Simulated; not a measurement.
An input (plane waves, PAW) for ZrP (CsCl-type structure) that has something wrong with it:

```yaml
crystal:
  lattice:
    - [3.2578764583, 0.0, 0.0]
    - [0.0, 3.2578764583, 0.0]
    - [0.0, 0.0, 3.2578764583]
  atoms:
    - { symbol: Zr, position: [0.0, 0.0, 0.0] }
    - { symbol: P, position: [0.5, 0.5, 0.5] }
basis:
  ecutwfc: 420
  ecutrho_ratio: 4
kpoints:
  mp_grid: { grid: [10, 10, 10] }
hamiltonian:
  xc: pbe
scf:
  occupations: { method: gaussian, width: 0.05 }
  max_iter: 3
output:
  forces: true
  stress: true
```

Launched as:
```sh
dft run input.yaml --threads 2 --pin off --max-ram 2662MiB --backend cpu --events-out ev --progress --plain --runs-dir out
```

**Question.** What is wrong with it?

**Answer.** Too few SCF iterations. Against the sound input: scf.max_iter: 3.

What the program printed:

```
SCF iter   1: F=—  HF=-4941.459719 eV  |F-HF|=—  |Δ(HF+E_count)|=         —  Δρ=4.57e-3  dr2=1.22e-2
SCF iter   2: F=—  HF=-4941.459892 eV  |F-HF|=—  |Δ(HF+E_count)|=   1.73e-4  Δρ=3.16e-3  dr2=6.60e-3
SCF iter   3: F=—  HF=-4941.459073 eV  |F-HF|=—  |Δ(HF+E_count)|=   8.19e-4  Δρ=6.11e-4  dr2=1.20e-4
```

```
Error: did not converge after 3 iterations: dr2 = 1.20e-4 (threshold 1.00e-7), under the density mixer `msr1`, which `scf.mixing.algorithm: auto` chose by the deck's other keys (type `scf.mixing.algorithm: msr1` to keep it); raise `scf.max_iter`, which need not help a stalled SCF, or adjust the mixing (`scf.mixing`) or, under a smearing, its width (`scf.occupations.width`, in either direction: another width is another result); this SCF holds its density and magnetisation to the symmetry operations that it keeps, and cannot end on a state that breaks one of them: if the state sought breaks one, re-run with `crystal.symmetry.detect: false`, without `crystal.symmetry.time_reversal: true`, on a non-collinear deck whose state breaks time reversal, with `crystal.symmetry.time_reversal: false` beside it (there exact exchange or a DFT+U term alone can polarise the run; a magnetic state wants starting …
```

The run ended without convergence. It ran for 0.51 s on 2 threads of Arm Neoverse V2, with other jobs on the host, peak memory 0.27 GiB. The run before the change (PBE, 420 eV, 10×10×10 mesh) gave:

| run | P (GPa) | gap on the mesh (eV) | cell moment (μB) | largest force component (eV/Å) |
| --- | --- | --- | --- | --- |
| sound | 0.1 | metal | – | 0.000 |

The start was a prototype's sites filled with these elements. The Crystallography Open Database lists the compound in space group Fm-3m (rock salt), so this is a trial structure.

Of that run: The cell is a metal with an odd number of electrons, and spin polarisation wasn't tried.
